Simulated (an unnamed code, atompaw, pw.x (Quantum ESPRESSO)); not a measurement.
## antimony: does the PAW (atompaw) potential hold in the solid?

Sb, PAW, made with atompaw 4.2.0.5 (PBE, scalar-relativistic). Core [Kr], reference 4d10 5s1.75 5p3.25. Waves: 5s (bound): rc 2.10 bohr; 5s channel at -0.45 Ry: rc 2.10 bohr; 5p (bound): rc 2.10 bohr; 5p channel at 0.6 Ry: rc 1.95 bohr; 4d (bound): rc 2.10 bohr; 4d channel at -1.75 Ry: rc 2.10 bohr. Local part: bessel scheme, radius 2.00 bohr. Core correction: smooth core density matched at 2.05 bohr. Augmentation charge: besselshape compensation charge, radius 1.80 bohr; PAW radius 2.10 bohr; waves and projectors: custom polynom vanderbiltortho.

Atomic tests: cutoffs needed: 35 Ry and 55 Ry (the cutoffs (Ry, on a coarse ladder) from which the occupation-weighted sum of valence levels, in a spherical-Bessel basis at the reference potential, stays within 10 and 1 mRy of its value at 400 Ry); ghost test: no extra level below or beside the all-electron valence levels (s, p, d, f tested) (spherical-Bessel basis up to 400 Ry, 20 bohr box); lowest eigenvalue of the overlap operator: 0.09 (s channel).

Crystal test: fcc Sb in pw.x 7.5, no spin, 12³ k-points, Fermi–Dirac smearing 0.01 Ry, cutoffs 70/700 Ry. The reference is all-electron LAPW (unnamed code) with the same functional, mesh and smearing; V0 and B0 come from Birch–Murnaghan fits to the pressures at five volumes. Errors are pseudo minus all-electron; Δ is the rms difference of the E(V) curves that follow from these fits, minima aligned, over ±6 % about the mean V0. Mesh and smearing are coarse, so the numbers serve the comparison and aren't converged zero-temperature values; the lattice is a test structure that the element need not adopt.

All-electron: a0 = 4.797 Å (V0 = 27.60 Å³/atom), B0 = 57.8 GPa.

Problem. How far does the potential miss the all-electron equation of state?

Solution. mean pressure error (GPa): +0.46; a0 (Å): 4.810; a0 error (%): +0.26; B0 error (%): +0.6; Δ (meV/atom): 2.8.

| V (Å³/atom) | P all-electron (GPa) | P pseudo (GPa) |
| --- | --- | --- |
| 26.216 | 3.31 | 3.89 |
| 26.906 | 1.55 | 2.06 |
| 27.596 | -0.00 | 0.45 |
| 28.286 | -1.35 | -0.92 |
| 28.976 | -2.54 | -2.20 |

Problem. At the middle volume, how do free energy and pressure move when the wave cutoff is lowered (ecutrho held at 700 Ry)?

Solution.

```tsv
cutoff (Ry)	shift of F (meV/atom)	shift of P (GPa)
32	+146.3	-3.45
42	+18.2	-0.16
56	+6.4	-0.28
```

Input at the middle volume:

```
&control
  calculation='scf', prefix='x', pseudo_dir='./', outdir='./tmp', tstress=.true., disk_io='none'
/
&system
  ibrav=0, nat=1, ntyp=1, ecutwfc=70, ecutrho=700, nbnd=15,
  occupations='smearing', smearing='fd', degauss=0.01
/
&electrons
  conv_thr=1e-09, mixing_beta=0.4, electron_maxstep=70
/
ATOMIC_SPECIES
Sb 1.0 Sb.UPF
CELL_PARAMETERS angstrom
  0.00000000 2.39849443 2.39849443
  2.39849443 0.00000000 2.39849443
  2.39849443 2.39849443 0.00000000
ATOMIC_POSITIONS crystal
Sb 0.0000 0.0000 0.0000
K_POINTS automatic
12 12 12 0 0 0
```

```bash
pw.x < Sb.scf.in > Sb.scf.out
```

Lines of the output:

```
Message from routine setup:
     using ibrav=0 with symmetry is DISCOURAGED, use correct ibrav instead
     lattice parameter (alat)  =       6.4099  a.u.
     unit-cell volume          =     186.2270 (a.u.)^3
     number of electrons       =        15.00
     number of Kohn-Sham states=           15
     kinetic-energy cutoff     =      70.0000  Ry
     charge density cutoff     =     700.0000  Ry
     scf convergence threshold =      1.0E-09
     Exchange-correlation= SLA PW PBX PBC
     number of k points=    72  Fermi-Dirac smearing, width (Ry)=  0.0100
     iteration #  1     ecut=    70.00 Ry     beta= 0.40
     c_bands:  2 eigenvalues not converged
     c_bands:  1 eigenvalues not converged
     total energy              =    -475.81778973 Ry
     estimated scf accuracy    <       0.00055515 Ry
     iteration #  2     ecut=    70.00 Ry     beta= 0.40
     total energy              =    -475.81790768 Ry
     estimated scf accuracy    <       0.00015807 Ry
     iteration #  3     ecut=    70.00 Ry     beta= 0.40
     total energy              =    -475.81793067 Ry
     estimated scf accuracy    <       0.00000352 Ry
     iteration #  4     ecut=    70.00 Ry     beta= 0.40
     c_bands:  1 eigenvalues not converged
     total energy              =    -475.81794881 Ry
     estimated scf accuracy    <       0.00000038 Ry
     iteration #  5     ecut=    70.00 Ry     beta= 0.40
     total energy              =    -475.81794919 Ry
     estimated scf accuracy    <       0.00000007 Ry
     iteration #  6     ecut=    70.00 Ry     beta= 0.40
     the Fermi energy is    11.5198 ev
!    total energy              =    -475.81794923 Ry
     estimated scf accuracy    <          6.1E-10 Ry
     smearing contrib. (-TS)   =      -0.00319776 Ry
     The total energy is F=E-TS. E is the sum of the following terms:
     one-electron contribution =     -65.33156522 Ry
     hartree contribution      =      44.50060515 Ry
     xc contribution           =     -18.91021031 Ry
     ewald contribution        =    -113.79972604 Ry
     one-center paw contrib.   =    -322.27385506 Ry
     convergence has been achieved in   6 iterations
          total   stress  (Ry/bohr**3)                   (kbar)     P=        4.46
     Message from routine punch:
     Nothing written, as per user request (disk_io='none')
```

The run at the middle volume (72 k-points, 6 iterations) took about 46 s on one core of a shared host (Intel(R) Xeon(R) Platinum 8488C, 96 threads, 372 GiB, load 64).
